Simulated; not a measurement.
NaH in the NiAs structure at its r2SCAN geometry, run at 3 levels of theory. Values at 0 K without nuclear motion; spin polarisation is off, and the phase may be a hypothetical one.

The r2SCANh input:
```yaml
crystal:
  lattice:
    - [3.3191587698, 0.0, 0.0]
    - [-1.6595793849, 2.8744758138, 0.0]
    - [0.0, 0.0, 5.83095379]
  atoms:
    - { symbol: Na, position: [0.0, 0.0, 0.0] }
    - { symbol: Na, position: [0.0, 0.0, 0.5] }
    - { symbol: H, position: [0.3333333333, 0.6666666667, 0.25] }
    - { symbol: H, position: [0.6666666667, 0.3333333333, 0.75] }
kpoints:
  mp_grid: { grid: [6, 6, 4] }
  band_path:
    path:
      - [0.0, 0.0, 0.0]
      - [0.5, 0.0, 0.0]
      - [0.3333333333, 0.3333333333, 0.0]
      - [0.0, 0.0, 0.5]
      - [0.5, 0.0, 0.5]
      - [0.3333333333, 0.3333333333, 0.5]
      - [0.2666666667, 0.2666666667, 0.0]
      - [0.0, -0.5, 0.25]
    npoints: 1
hamiltonian:
  xc: r2scanh
scf:
  occupations: { method: fixed }
  n_extra_bands: 5
output:
  forces: true
  stress: true
  eigenvalues: true
```

Main results, then, where recorded, the levels near the gap in eV from the Fermi energy (columns number the bands from 0), one row a point of the path (Γ, M, K, A, L, H, K–Γ (0.20), L–M (0.50)):
```
Crystal: 4 atoms, lattice volume = 55.632 Å³
Symmetry: 24 space group operations
Space group: P63/mmc (ITA 194)
```
```
Basis set: ecut = 500 eV, 1389 PW (Γ)
Bands: 15, of which v1, the nominal top of the filled ones, is band 10 counted from 1 (9 counted from 0)
k-points: 21 of 144
hybrid outer 1: dexx = +7.573e-5 eV, tail = 4.20e-7 eV
hybrid outer 2: dexx = +4.910e-9 eV, tail = 4.52e-9 eV, Δε = 3.69e-4 eV
Free energy (F): -3009.882584 eV
Fermi energy:    0.145246 eV
--- Stress (GPa, compression-positive) ---
       -0.076404       0.000000       0.000000
        0.000000      -0.076404       0.000000
        0.000000       0.000000      -0.090247
  P = ⅓ Tr σ = -0.0810 GPa (-0.810 kbar)
```
```tsv
band_6	band_7	band_8	band_9	band_10	band_11	band_12
-23.728	-23.709	-3.732	-1.186	4.661	12.198	13.133
-23.746	-23.700	-0.781	-0.182	5.661	7.171	8.400
-23.782	-23.699	-0.133	-0.133	7.018	7.370	7.370
-23.737	-23.737	-2.749	-2.749	8.009	8.009	13.768
-23.756	-23.756	-0.448	-0.448	5.597	5.597	11.347
-23.785	-23.785	-0.086	-0.086	6.418	6.418	8.103
-23.765	-23.700	-0.799	0.060	7.054	7.069	8.339
-23.749	-23.726	-0.681	-0.248	5.452	6.421	9.377
```

With r2SCANh the valence top lies at K–Γ (0.20 of the way from K) and the conduction bottom at Γ, 4.60 eV higher; the smallest vertical gap, at L–M (0.50 of the way from L), is 5.70 eV.

**Question.** Another run on the same cell gave
```
Basis set: ecut = 420 eV, 1111 PW (Γ)
Bands: 15, of which v1, the nominal top of the filled ones, is band 10 counted from 1 (9 counted from 0)
k-points: 21 of 144
hybrid outer 1: dexx = +2.615e-3 eV, tail = 1.05e-5 eV
hybrid outer 2: dexx = +9.908e-8 eV, tail = 2.95e-9 eV, Δε = 2.78e-3 eV
Free energy (F): -3005.624213 eV
Fermi energy:    0.121017 eV
--- Stress (GPa, compression-positive) ---
        0.137317       0.000000       0.000000
        0.000000       0.137317       0.000000
        0.000000       0.000000       0.248861
  P = ⅓ Tr σ = 0.1745 GPa (1.745 kbar)
```
```tsv
band_6	band_7	band_8	band_9	band_10	band_11	band_12
-24.400	-24.380	-3.932	-1.247	4.495	12.013	12.900
-24.419	-24.371	-0.827	-0.195	5.511	7.058	8.275
-24.455	-24.370	-0.141	-0.141	6.804	7.259	7.259
-24.410	-24.410	-2.894	-2.894	7.883	7.883	13.524
-24.429	-24.429	-0.476	-0.476	5.452	5.452	11.183
-24.459	-24.459	-0.093	-0.093	6.302	6.302	7.901
-24.438	-24.371	-0.846	0.064	6.893	6.946	8.197
-24.422	-24.397	-0.721	-0.265	5.303	6.289	9.244
```
Which level of theory gave it?

**Answer.** It is HSE06, judged by the exchange loop and the size of the gap (a near hybrid could fit too), on 6×6×4; the blocks that differ from the first input, but for the band path:
```yaml
hamiltonian:
  xc: hse06
```
The HSE06 gap is indirect, 4.43 eV (K–Γ (0.20 of the way from K) to Γ), below the direct gap of 5.57 eV at L–M (0.50 of the way from L). The mean stress, +0.2 GPa, is small, and the program warns that its thresholds are loose for a hybrid's stress.

DDH-PBE0. Against the first input these blocks differ (the band path and keys that only write files left aside):
```yaml
crystal:
  # lattice and atoms as above
  host: atoms
hamiltonian:
  xc:
    exchange: pbe
    correlation: pbe
    exx: { coeff: inverse_dielectric }
```

```
ε∞ on k-mesh 6×6×4 of a primitive cell: xx 3.1143, yy 3.1143, zz 3.1339; 3/Tr ε∞, of that cell with its empty space = 0.32042369504617585
Basis set: ecut = 420 eV, 1111 PW (Γ)
Bands: 15, of which v1, the nominal top of the filled ones, is band 10 counted from 1 (9 counted from 0)
k-points: 21 of 144
hybrid outer 1: dexx = +7.804e-3 eV, tail = 3.39e-5 eV
hybrid outer 2: dexx = +7.376e-7 eV, tail = 4.00e-8 eV, Δε = 5.19e-3 eV
Free energy (F): -3006.161177 eV
Fermi energy:    -0.593581 eV
--- Stress (GPa, compression-positive) ---
        0.053015       0.000000       0.000000
        0.000000       0.053015       0.000000
        0.000000       0.000000       0.152104
  P = ⅓ Tr σ = 0.0860 GPa (0.860 kbar)
```
```tsv
band_6	band_7	band_8	band_9	band_10	band_11	band_12
-25.063	-25.042	-4.096	-1.303	5.733	13.427	14.251
-25.081	-25.034	-0.867	-0.199	6.751	8.316	9.560
-25.117	-25.032	-0.150	-0.150	8.107	8.504	8.504
-25.073	-25.073	-3.018	-3.018	9.201	9.201	14.894
-25.091	-25.091	-0.498	-0.498	6.683	6.683	12.538
-25.121	-25.121	-0.098	-0.098	7.529	7.529	9.221
-25.100	-25.033	-0.885	0.064	8.185	8.187	9.486
-25.084	-25.060	-0.756	-0.274	6.534	7.536	10.554
```

DDH-PBE0 gives an indirect gap of 5.67 eV, from K–Γ (0.20 of the way from K) to Γ; the least direct gap is 6.81 eV at L–M (0.50 of the way from L). The mean stress, +0.1 GPa, is small, and the program warns that its thresholds are loose for a hybrid's stress.

Totals of different functionals can't be compared.

The meshes of the hybrids are coarse, so their gaps aren't converged to the digits shown.

Run times: 7 timed runs behind this (inputs of 4 atoms) needed 2.9 s to 1.7 min of wall time each (median 33 s), on 2 threads (processor not recorded). Of these: PBE band structure, 2.9 s; r2SCAN relaxation, 16 s; PBE relaxation, 19 s; HSE06 single point, 78 s; r2SCANh single point, 1.7 min. The times give a sense of scale, and aren't a controlled comparison. The program was a development build.
